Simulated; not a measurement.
## Bi started on an O site next to H started midway between two neighbours in bixbyite In2O3, 81 atoms, charge −1

The calculation used DFT, PBEsol, PAW, plane waves.

Command:

```sh
dft run in.yaml --threads 8 --pin off --max-ram 118750MiB --runs-dir r --events-out ev --progress --plain --backend cuda --devices 0, --max-vram 170GiB
```

The input less its lattice and atoms (starting moments on atoms near the defect: 1 μB in all):

```yaml
crystal:
  symmetry: { detect: false }
kpoints:
  mp_grid: { grid: [1, 1, 1], shift: [0.25, 0.25, 0.25] }
hamiltonian:
  xc: pbesol
total_charge: -1
magnetization:
  spin_polarized: true
scf:
  occupations: { method: fermi_dirac, width: 0.01 }
relax:
  f_tol: 0.03
  max_steps: 80
  escape_saddle: false
  adjacent_minimum: "off"
output:
  forces: true
  eigenvalues: true
  populations: true
  charged_corrections: { epsilon: 9 }
```

Start:

```xyz
81
Lattice="10.1614 0.0000 0.0000 0.0000 10.1614 0.0000 0.0000 0.0000 10.1614" Properties=species:S:1:pos:R:3 pbc="T T T"
In    2.5825    2.5707    2.5651
In    4.7137   10.1357    2.5178
In    0.3328   10.1491    7.6272
In    2.5417    4.7820    0.0033
In    7.6413    0.3186   10.1228
In    0.0251    2.5268    4.7440
In   10.1574    7.6292    0.3187
In    0.3396    5.0694    2.5672
In    2.5478    0.3712    5.0813
In    5.0574    2.5148    0.3605
In    5.4057    5.0596    2.5347
In    7.5758    5.4416    0.0077
In    2.5550    9.8005    0.0147
In    4.8377    2.2976    5.7978
In    5.4349    0.0115    7.6445
In    9.7714   10.1428    2.5480
In    7.5912    2.5339    2.5472
In    7.6050    4.7232    5.0648
In    2.5547    5.4495    5.0752
In    0.0032    7.6102    5.4333
In    0.0515    2.5388    9.8197
In    2.5267    7.6265    2.5831
In    5.0729    7.6339    4.7166
In    2.5580    2.5578    7.6080
In    4.7624    5.0678    7.6403
In    7.6119    7.6342    7.6541
In    2.5159    7.6186    7.6253
In    7.6198    7.6339    2.5403
In    7.6464    2.5229    7.6473
In    9.8057    5.0685    7.6029
In    7.6025    9.8255    5.1044
In    5.0838    7.6222    9.7814
O     3.9380    1.5886    3.8813
O     1.0723    1.5586    6.2856
O     3.8815    3.9677    1.5405
O     3.8924    6.1618    3.4871
O     6.2747    1.1024    1.5633
O     1.5720    3.8953    3.9526
O     3.4855    3.8860    6.1894
O     1.5488    6.2883    1.0946
O     1.1514    3.5075    1.1886
O     1.1572    1.0944    3.5033
O     3.5071    1.1798    1.1207
O     6.2177    6.6715    1.2187
O     3.9963    8.5645    1.1756
O     8.5576    8.9519    1.1137
O     6.6461    3.8886    1.1214
O     8.9573    1.1245    8.5644
O     6.6332    1.2225    6.2052
O     8.5967    1.2257    3.9638
O     3.8543    1.1083    6.6595
O     9.0498    3.5179    6.2560
O     9.0082    1.5525    1.1987
O     8.9629    3.9391    3.4969
O     8.9694    6.1855    1.5961
O     1.1248    8.5685    8.9716
O     1.2005    6.1965    6.6555
O     1.2038    3.9747    8.6117
O     1.1581    6.6570    3.8869
O     6.2807    9.0757    3.4944
O     1.1947    9.0486    1.5924
O     3.5057    8.9795    3.9409
O     1.6081    8.9714    6.1982
O     3.4972    6.2959    9.0410
O     3.9643    3.5046    8.9081
O     6.1783    1.5699    8.9623
O     1.5631    1.1745    9.0539
O     9.0631    6.6567    8.9495
O     8.9447    9.0419    6.6270
O     6.6512    8.9319    9.0198
O     6.1919    8.5896    6.2828
O     3.9757    6.6769    6.2927
O     9.0280    8.6045    3.8838
O     6.2644    6.1908    8.5947
O     6.3035    3.9735    6.6320
O     3.9014    9.0501    8.5926
O     8.5902    6.2409    6.2358
O     6.6746    6.2516    3.9592
O     8.5906    3.9068    9.0331
Bi    6.5037    3.7430    3.4617
H     5.6553    3.0566    4.6828
```

Steps:

| step | energy less the first (eV) | largest force component (eV/Å) |
| --- | --- | --- |
| start | 0.000 | 28.594 |
| 1 | -12.446 | 9.867 |
| 2 | -19.067 | 4.271 |
| 3 | -21.216 | 1.542 |
| 4 | -21.855 | 0.704 |
| 5 | -22.160 | 0.733 |
| 6 | -22.445 | 0.870 |
| 7 | -22.742 | 0.926 |
| 8 | -23.045 | 0.739 |
| 9 | -23.316 | 0.572 |
| 10 | -23.511 | 0.362 |
| 11 | -23.624 | 0.384 |
| 12 | -23.737 | 0.472 |
| 13 | -23.838 | 0.308 |
| 14 | -23.903 | 0.199 |
| 15 | -23.927 | 0.417 |
| 16 | -23.967 | 0.388 |
| 17 | -24.061 | 0.318 |
| 18 | -24.210 | 0.281 |
| 19 | -24.316 | 0.346 |
| 20 | -24.402 | 0.534 |
| 21 | -24.516 | 0.240 |
| 22 | -24.571 | 0.253 |
| 23 | -24.589 | 0.120 |
| 24 | -24.607 | 0.141 |
| 25 | -24.615 | 0.094 |
| 26 | -24.620 | 0.054 |
| 27 | -24.627 | 0.096 |
| 28 | -24.643 | 0.236 |
| 29 | -24.669 | 0.135 |
| 30 | -24.674 | 0.096 |
| 31 | -24.676 | 0.062 |
| 32 | -24.678 | 0.074 |
| 33 | -24.679 | 0.011 |

End:

```xyz
81
Lattice="10.1614 0.0000 0.0000 0.0000 10.1614 0.0000 0.0000 0.0000 10.1614" Properties=species:S:1:pos:R:3 pbc="T T T"
In    2.5239    2.5221    2.4703
In    4.7607   10.1323    2.4586
In    0.3603   10.1206    7.6008
In    2.5371    4.7669   10.1457
In    7.6598    0.2825   10.1284
In    0.0148    2.5344    4.6764
In    0.0166    7.6146    0.3342
In    0.3657    5.0988    2.5377
In    2.5617    0.3440    5.0568
In    5.0911    2.5280    0.2823
In    5.3671    5.1853    2.3979
In    7.6440    5.4313   10.1255
In    2.5466    9.8251   10.1260
In    5.0806    2.5653    6.9391
In    5.4621    9.9629    7.5846
In    9.8406   10.1184    2.5538
In    7.7680    2.5547    2.3570
In    7.6553    4.7572    5.1235
In    2.5753    5.4054    5.0511
In    0.0366    7.6115    5.4111
In    0.0459    2.5300    9.8617
In    2.5106    7.6594    2.5427
In    5.0895    7.6225    4.6639
In    2.3185    2.5870    7.5903
In    4.7325    5.2917    7.6429
In    7.6714    7.6081    7.6015
In    2.5286    7.6330    7.5964
In    7.6564    7.6007    2.5387
In    7.8722    2.4989    7.6389
In    9.8531    5.1135    7.6245
In    7.6610    9.7981    5.0590
In    5.0893    7.6558    9.8487
O     3.8519    1.4597    3.7347
O     1.0665    1.5314    6.2411
O     3.8735    3.9735    1.4370
O     3.8509    6.2512    3.4457
O     6.3091    1.0648    1.4007
O     1.6103    3.8694    3.9408
O     3.4265    3.9682    6.3675
O     1.5707    6.2947    1.1097
O     1.1213    3.5295    1.2058
O     1.1942    1.1051    3.4861
O     3.5288    1.2097    1.0220
O     6.2273    6.6958    1.1753
O     3.9478    8.5946    1.1900
O     8.6178    8.9318    1.1116
O     6.6376    3.9130    1.0798
O     9.0169    1.0505    8.6494
O     6.8290    1.0690    6.3829
O     8.6184    1.1808    3.9323
O     3.7574    0.9564    6.8072
O     9.1718    3.5293    6.2888
O     9.1182    1.5019    1.1743
O     8.9921    3.9640    3.4751
O     8.9706    6.1832    1.5452
O     1.1265    8.5877    8.9491
O     1.2285    6.1950    6.6356
O     1.1928    4.0156    8.6496
O     1.1269    6.6407    3.8763
O     6.3088    9.0516    3.4722
O     1.2129    9.0590    1.5383
O     3.5283    8.9539    3.9527
O     1.5869    8.9607    6.1711
O     3.4968    6.3089    9.0663
O     4.0290    3.4561    8.8297
O     6.1245    1.6307    8.7984
O     1.5454    1.2045    9.0345
O     9.0706    6.6462    8.9451
O     8.9939    9.0159    6.6347
O     6.6893    8.9519    9.0305
O     6.2468    8.5028    6.2199
O     3.9643    6.7068    6.2321
O     9.0668    8.5597    3.8751
O     6.2906    6.3058    8.6370
O     6.4800    4.1425    7.0376
O     3.8958    8.9885    8.6038
O     8.6314    6.2827    6.1775
O     6.6322    6.2313    3.9007
O     8.6759    3.8624    9.1049
Bi    5.7566    2.6586    4.2840
H     4.6115    4.0574    3.8949
```

Self-consistency was reached.

Time: 35 s of wall time on one NVIDIA GB200 with 8 processor threads, on a host shared with other runs; peak host memory 2.1 GiB.

**Question.** How much energy did the relaxation gain, and which atom moved most?

**Answer.** 24.68 eV in 33 steps, from a start with small random displacements (neighbours that lie too close to an added atom are first pushed off); atom 81 (H) moved 1.65 Å, the median atom 0.06 Å (drift of the whole cell removed).

The moment started at 1 μB and ended at 1.0 μB; no other spin state is shown. The one k point has no symmetry partners, which can distort the end along one axis.
